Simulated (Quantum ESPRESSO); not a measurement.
## EuO: single point with PBE+U

Crystal: EuO.

```
CELL_PARAMETERS angstrom
1.31364 0.75843 4.19133
-1.31364 0.75843 4.19133
0.00000 -1.51686 4.19133
ATOMIC_POSITIONS crystal
Eu 0.50000 0.50000 0.50000
O 0.00000 0.00000 0.00000
```

Measurements of this composition are mostly on another form, of space group No. 225.

| Item | Value |
| --- | --- |
| Program | Quantum ESPRESSO 7.5 |
| Task | single point |
| Functional | PBE |
| Potentials or basis | SSSP 1.3 efficiency PBE |
| Cutoff | 748 eV |
| Density cutoff | 5987 eV |
| k mesh | 4 × 4 × 4 |
| Occupations | gaussian, width 0.05 eV |
| Spin | collinear spin, ferromagnetic start |
| Starting moments | [7.0, 0.0] μB |
| Fixed moment | 7 μB |
| Hubbard terms | Eu f U = 8 eV |

```yaml
Net_moment: 7.00 μB per cell
Absolute_moment: 7.31 μB per cell
Site_moments: Eu +6.76; O -0.14 μB
Valence_electrons_inside_the_program's_atomic_spheres: Eu 14.19; O 6.36
```

Eigenvalues of the final occupation matrices:
```csv
site,spin,trace,eigenvalues
Eu 1 4f,1,6.61,0.93 0.93 0.93 0.94 0.96 0.96 0.96
Eu 1 4f,2,0.07,0.00 0.01 0.01 0.01 0.01 0.02 0.02
```

It took 7.4 min on 1 thread of Arm Neoverse V2 (shared host), peak memory 0.34 GiB.

Caveat: the k mesh is coarse (spacing up to 0.70 Å⁻¹), so the values aren't converged; spin-orbit coupling is left out, which moves the levels of the heavy elements; the total moment is fixed, so each spin has its own Fermi level; a cell with one magnetic atom can't hold antiferromagnetic order, which such compounds often take. The state reached can hang on the start; a lower one may exist.
